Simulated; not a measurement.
# SnSb2Te4: properties at the relaxed cell

The task here is to estimate one member of a computed series from the others.

Program: an electronic-structure code. Level of theory: DFT PBE, scalar-relativistic, plane waves, PAW. These are calculated values, not measurements.

1 further run of the same task is left out (set aside as unsound or not needed).

## The structure to begin with

Symmetry: R-3m, No. 166, trigonal system. The conventional cell has a = 4.386 Å, b = 4.386 Å, c = 42.666 Å, α = 90.00°, β = 90.00°, γ = 120.00°. Sn (site symmetry -3m) is surrounded by 6 Te at 3.18 Å. Sb (site symmetry 3m) has 6 Te at 3.03 to 3.22 Å as nearest neighbours. Around Te (site symmetry 3m) lie 3 Sb at 3.03 Å. Te (site symmetry 3m) is surrounded by 3 Sn at 3.18 Å and 3 Sb at 3.22 Å.

As a file:

```
Sn Sb Te
1.0
     2.19300    1.26613   14.22183
    -2.19300    1.26613   14.22183
     0.00000   -2.53226   14.22183
Sn Sb Te
1 2 4
Cartesian
  0.0000 0.0000 0.0000
  0.0000 0.0000 24.5441
  0.0000 0.0000 18.1214
  0.0000 0.0000 37.1021
  0.0000 0.0000 5.5634
  0.0000 0.0000 30.3591
  0.0000 0.0000 12.3064
```

It goes back to an entry of the Materials Project.

This cell was relaxed beforehand with the same method: volume 33.85 Å³/atom, gap on the mesh 0.33 eV.

Set-up of the first run:

Contents of input.yaml:

```yaml
crystal:
  lattice:
    - [2.1930024988, 1.266130583, 14.2218342918]
    - [-2.1930024988, 1.266130583, 14.2218342918]
    - [0.0, -2.532261166, 14.2218342918]
  atoms:
    - { symbol: Sn, position: [0.0, 0.0, 0.0] }
    - { symbol: Sb, position: [0.575268054, 0.575268054, 0.575268054] }
    - { symbol: Sb, position: [0.424731946, 0.424731946, 0.424731946] }
    - { symbol: Te, position: [0.8696042698, 0.8696042698, 0.8696042698] }
    - { symbol: Te, position: [0.1303957302, 0.1303957302, 0.1303957302] }
    - { symbol: Te, position: [0.7115615793, 0.7115615793, 0.7115615793] }
    - { symbol: Te, position: [0.2884384207, 0.2884384207, 0.2884384207] }
basis:
  ecutwfc: 420
kpoints:
  mp_grid: { grid: [9, 9, 9] }
hamiltonian:
  xc: pbesol
scf:
  occupations: { method: gaussian, width: 0.02 }
output:
  forces: true
  stress: true
  eigenvalues: true
relax:
  adjacent_minimum: "off"
  f_tol: 0.005
  max_steps: 50
  cell: { stress_tol: 0.05 }
```

The run is started by

```console
$ dft run input.yaml --threads 4 --pin off --max-ram 10240MiB --backend cpu --events-out ev --progress --plain --runs-dir out
```

Among the steps run: The cell under PBEsol; The cell under PBE+D3(BJ); Relaxing with LDA.

One table of the session follows, with a row left open; its other results are not shown here.

```
functional   a (Å)   b (Å)   c (Å)  volume (Å³/atom)  gap on the mesh (eV)
       PBE  14.446  14.446  14.446             33.85                  0.33
    PBEsol  13.801  13.801  13.801             31.34                  0.14
PBE+D3(BJ)  13.815  13.815  13.815             31.46                  0.14
       LDA       ?       ?       ?                 ?                     ?
```

Estimate the missing values for LDA.

**Answer.** a (Å): 13.640; b (Å): 13.640; c (Å): 13.640; volume (Å³/atom): 30.60; gap on the mesh (eV): 0.16. In the column «a (Å)» it is the lowest.

The volumes rise in the order LDA, PBEsol, PBE+D3(BJ), PBE, over 10.6 %. These runs have no spin-orbit coupling; with Sb, Te it would split and shift bands. Near these geometries the D3 coefficients change with coordination, as the log warns; steps in energy, slope or pressure can stem from that.

Caveats from the session: Warnings in the runs' records: relaxed geometry near dispersion switch.

Wall time of the runs with 7 atoms in the input, where recorded: PBE cell relaxation, 1.8 min; LDA cell relaxation, 2.1 min; PBE+D3(BJ) cell relaxation, 2.1 min; PBEsol cell relaxation, 2.9 min. They ran on 4 threads of Arm Neoverse V2. Each time covers all that its run computed. The hosts were shared with other jobs. The program was a development build.
